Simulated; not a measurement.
**LiHg polymorphs, one row open**

Computed with DFT PBE, scalar-relativistic, plane waves, PAW. Settings: cutoff 420 eV, Γ-centred meshes spaced at most about 0.3 Å⁻¹, and about 0.25 Å⁻¹ or finer for metals (2π included), Gaussian smearing. No spin polarisation.

These are static total energies at zero pressure. Rows are sorted by volume; energies count from the lowest form computed. Coordination counts all near atoms (those within 1.25 times the shortest distance at each site; a plus sign parts nearer from farther groups). The table shows 6 of 7 forms computed.

| row | form | source | atoms | coordination | V (Å³/atom) | gap on mesh (eV) | ΔE (meV/atom) |
| --- | --- | --- | --- | --- | --- | --- | --- |
| 1 | caesium chloride type, Pm-3m | COD | 2 | Li 8+6, Hg 8+6 | 18.6 | 0 | 0 |
| 2 | P-6m2 | invented | 2 | Li 6+6, Hg 6+6 | 20.6 | 0 | ? |
| 3 | CuPt (L1_1) type, R-3m | invented | 2 | Li 6+6, Hg 6+6 | 20.7 | 0 | 119 |
| 4 | P6_3/mmc | invented | 8 | Li 6+6, Hg 6+6 | 20.7 | 0 | 122 |
| 5 | P-3m1 | invented | 4 | Li 3+9, Hg 3+9 | 22.1 | 0 | 219 |
| 6 | P6_3/mmc | invented | 4 | Li 5, Hg 5 | 26.1 | 0 | 307 |

The cell of row 2:

```yaml
crystal:
  lattice:
    - [3.33160, 0.00000, 0.00000]
    - [-1.66580, 2.88525, 0.00000]
    - [0.00000, 0.00000, 4.28866]
  atoms:
    - { symbol: Li, position: [0.00000, 0.00000, 0.50000] }
    - { symbol: Hg, position: [0.66667, 0.33333, 0.00000] }
```

Q: Estimate the missing energy, and say where the row ranks.

A: 120 meV/atom, which puts it level, within the accuracy, with row 3 and level, within the accuracy, with row 4. Counting all near atoms, row 2 has Li 6+6, Hg 6+6 and the lowest form (row 1) has Li 8+6, Hg 8+6.

The lowest form is a structure that the Crystallography Open Database (COD) lists.

For metals, differences of a few meV/atom aren't resolved. These runs have no spin–orbit coupling, which can matter for Hg. Cells relaxed within their symmetry can be saddle points. Some structure types and database cells were kept out of the candidates from the start, so a known form may be missing.
